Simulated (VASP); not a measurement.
**CoF2: single point with VASP**

System: CoF₂, 6 atoms in the cell.

VASP input. INCAR
```
ISMEAR = -1
SIGMA = 0.05
ISIF = 2
METAGGA = R2SCAN
LASPH = .TRUE.
ISPIN = 2
MAGMOM = 1*3 1*-3 4*0
NBANDS = 42
LMAXMIX = 4
NELM = 200
LREAL = .FALSE.
EDIFF = 1E-8
ALGO = Normal
LMIXTAU = .TRUE.
PREC = Accurate
ENCUT = 680
ISTART = 1
ICHARG = 0
NELMIN = 4
LORBIT = 11
```

KPOINTS
```
mesh
0
Gamma
4 4 6
0 0 0
```

POSCAR
```
CoF2
1.0
     4.695000    0.000000    0.000000
     0.000000    4.695000    0.000000
     0.000000    0.000000    3.180000
Co F
2 4
Direct
  0.000000 0.000000 0.000000
  0.500000 0.500000 0.500000
  0.303000 0.303000 0.000000
  0.697000 0.697000 0.000000
  0.803000 0.197000 0.500000
  0.197000 0.803000 0.500000
```

Potentials (PBE.64), in the order of POSCAR: Co_pv F

The WAVECAR comes from an earlier, cheaper step on the same cell.

Output, in brief

```json
{
  "Pressure": "-15.5 kbar",
  "Free energy TOTEN": "-52.3697 eV",
  "Energy (σ→0)": "-52.3697 eV",
  "Smearing term TS": "0.0 meV/atom",
  "Net moment": "0.00 μB",
  "Gap on the mesh": "1.75 eV",
  "Valence electrons": "58",
  "Irreducible k-points": "24"
}
```

| atom | Fx (eV/Å) | Fy (eV/Å) | Fz (eV/Å) | moment (μB) |
| --- | --- | --- | --- | --- |
| Co1 | 0.000 | 0.000 | 0.000 | 2.74 |
| Co2 | 0.000 | 0.000 | 0.000 | -2.74 |
| F3 | 0.034 | 0.034 | 0.000 | -0.02 |
| F4 | -0.034 | -0.034 | 0.000 | -0.02 |
| F5 | 0.034 | -0.034 | 0.000 | 0.02 |
| F6 | -0.034 | 0.034 | 0.000 | 0.02 |
Site moments are counted near each atom and needn't add up to the net moment.

Stress tensor in GPa, compression positive:
```
-1.71  0.00  0.00
 0.00 -1.71  0.00
 0.00  0.00 -1.23
```

VASP prints the stress at a fixed plane-wave basis, so it holds the Pulay stress of this cutoff.

A gap read on the mesh is an upper bound of this method's gap, since the mesh can miss a band edge. One magnetic order was tried; another may lie lower. Potentials made with PBE were used with another functional. Semilocal functionals give gaps that mostly lie well below measured ones.

Time and hardware: the VASP run behind this (6 atoms in its input) took 4.3 min (wall time) on one MPI rank (processor not recorded). The command was `vasp_std`. The host was shared with other jobs.
